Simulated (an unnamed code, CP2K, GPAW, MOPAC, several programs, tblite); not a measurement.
## Many methods on one cell: Ga2AsP (ordering on zincblende)

Ga2AsP, ordered on the zincblende lattice (P-4m2) with 8 atoms a cell, relaxed with r2SCAN in the unnamed code, was computed with several methods. Space group P-4m2 (No. 115), tetragonal; a = 3.932 Å, c = 11.104 Å in the conventional setting, 21.46 Å³ an atom. P has 4 Ga at 2.38 Å; Ga has 4 P at 2.38 Å; Ga has 2 P at 2.38 Å and 2 As at 2.44 Å; As has 4 Ga at 2.43–2.44 Å; Ga has 4 As at 2.43 Å. Spin-unpolarised throughout. Whether this structure exists isn't addressed.

Space group P-4m2 (No. 115). a = 3.932 Å, b = 3.932 Å, c = 11.104 Å, α = 90.00°, β = 90.00°, γ = 90.00°
```csv
atom,site,symmetry,x,y,z
P,2g,2mm.,0.5000,0.0000,0.1207
Ga,1b,-4m2,0.5000,0.5000,0.0000
Ga,2e,2mm.,0.0000,0.0000,0.7587
As,2g,2mm.,0.5000,0.0000,0.6293
Ga,1c,-4m2,0.5000,0.5000,0.5000
```

Gaps and times are for a single point on this cell; volume and bulk modulus come from each method's own relaxation or energy curve at fixed shape, which is too stiff where a cell has free coordinates or axes. Times are rough, from shared hosts (Arm Neoverse V1), and each method has its own mesh and cell size. A double dagger marks a value from a curve with shape and coordinates held. PM6 (MOPAC): levels, charges or heat of formation failed a check of plausibility, so no values are given. PM6 (MOPAC), PM7 (MOPAC), GFN1-xTB (tblite), GFN2-xTB (tblite) treat a cluster of cells at its zone centre, which samples few k points: where these miss a band edge, the gap comes out too large for that reason alone. Gaps from k meshes are read at a limited set of points (mesh, symmetry points, PBE's band edges), so each method's own least gap may be somewhat smaller. xTB and the PM methods were fitted mostly to molecules, and can miss a solid's gap by electronvolts. Minimal bases can be far off for gaps. GLLB-SC's gap includes the derivative discontinuity. d marks a direct gap, i an indirect one (no mark: not told apart), a dash a value that wasn't computed or didn't pass its checks.

```tsv
method	kind	gap (eV)	own volume (Å³/atom)	bulk modulus (GPa)	atoms computed	processor time
light PBE (260 eV and a coarse mesh)	light plane-wave	1.05 d	–	–	8	4.3 s
GFN1-xTB (tblite)	tight binding	0.69	–	–	72	–
GFN2-xTB (tblite)	tight binding	2.55	–	–	72	–
PM6 (MOPAC)	semi-empirical	–	–	–	72	–
PM7 (MOPAC)	semi-empirical	5.67	–	–	72	–
PBE/SZV (CP2K)	small basis	1.38 d	–	–	8	–
PBE	semilocal	1.08 d	22.23	69‡	8	27 s
GLLB-SC (GPAW)	model potential	1.89	–	–	8	–
r2SCAN	semilocal	1.59 d	21.46	80‡	8	46 s
PBE/DZVP (CP2K)	small basis	1.05 d	–	–	8	–
```

Against r2SCAN (1.59 eV) and with closed or daggered gaps left aside, the nearest gap at the points sampled is that of PBE/SZV (CP2K) (-0.21 eV) and the farthest that of PM7 (MOPAC) (+4.08 eV). r2SCAN is only a yardstick of convenience: semilocal gaps usually lie below measured ones, which GLLB-SC and hybrids aim to mend.

Spin-orbit coupling is left out.
